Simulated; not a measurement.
All numbers below come from DFT PBE, scalar-relativistic, plane waves, PAW. Plane waves to 420 eV, an 8×8×8 mesh through Γ for the 6-atom cell and 0.02 eV Gaussian smearing; no spin polarisation.

The zero of energy is the elements' standard structures at the same level; no fitted shifts are applied.

Task: Propose a candidate for an orthorhombic semiconductor with formula Be3Se2S, with a gap near 2.7 eV, a formation energy near −0.88 eV/atom and a density near 3.67 g/cm³, in a cell of 6 atoms. Its symmetry should be Imm2 (No. 44).

Result: Be3Se2S, space group Imm2 (No. 44). Be on a site of symmetry m is surrounded by 1 S at 2.11 Å and 3 Se at 2.23–2.24 Å; Be on a site of symmetry mm2 has 2 S at 2.15 Å and 2 Se at 2.24 Å; Se has 4 Be at 2.23–2.24 Å; around S lie 4 Be at 2.11–2.15 Å.

```xyz
6
Lattice="-1.7953 5.3853 2.5368 1.7953 -5.3853 2.5368 1.7953 5.3853 -2.5368" Properties=species:S:1:pos:R:3 pbc="T T T"
Be    0.0000    1.7222    1.2236
Be    1.7953    3.6631   -1.3132
Be    0.0000    5.3853    1.3562
Se    0.0000    3.6033    0.0012
Se    0.0000    7.1674    0.0012
S     0.0000    0.0000    5.0731
```

| Item | Value |
| --- | --- |
| Volume per atom | 16.35 Å³ |
| Density | 3.67 g/cm³ |
| Formation energy | −0.878 eV/atom |
| Gap on the 8×8×8 mesh of the 6-atom cell | 2.68 eV |

It was reached by relaxing an invented guess, and it needn't be the stable form of this composition. Other answers may fit too; this one was computed.

Kohn–Sham gaps at this level usually fall short of measured ones. The reference forms of S and Se are held partly by dispersion forces, which this level lacks. A later test with randomly moved atoms came back to the same energy, though modes that don't fit the test's cell weren't probed.

Timing: of two of the runs behind this (PBE cell relaxation; inputs of 6 atoms), the shorter needed 9.2 s of wall time and the longer 53 s, on one thread of Intel Xeon 6975P-C (Granite Rapids). Launch command: `dft run input.yaml --threads 1 --pin off --max-ram 2560MiB --backend cpu --events-out ev --progress --plain --runs-dir out`. The hosts were shared, and the program was a development build.
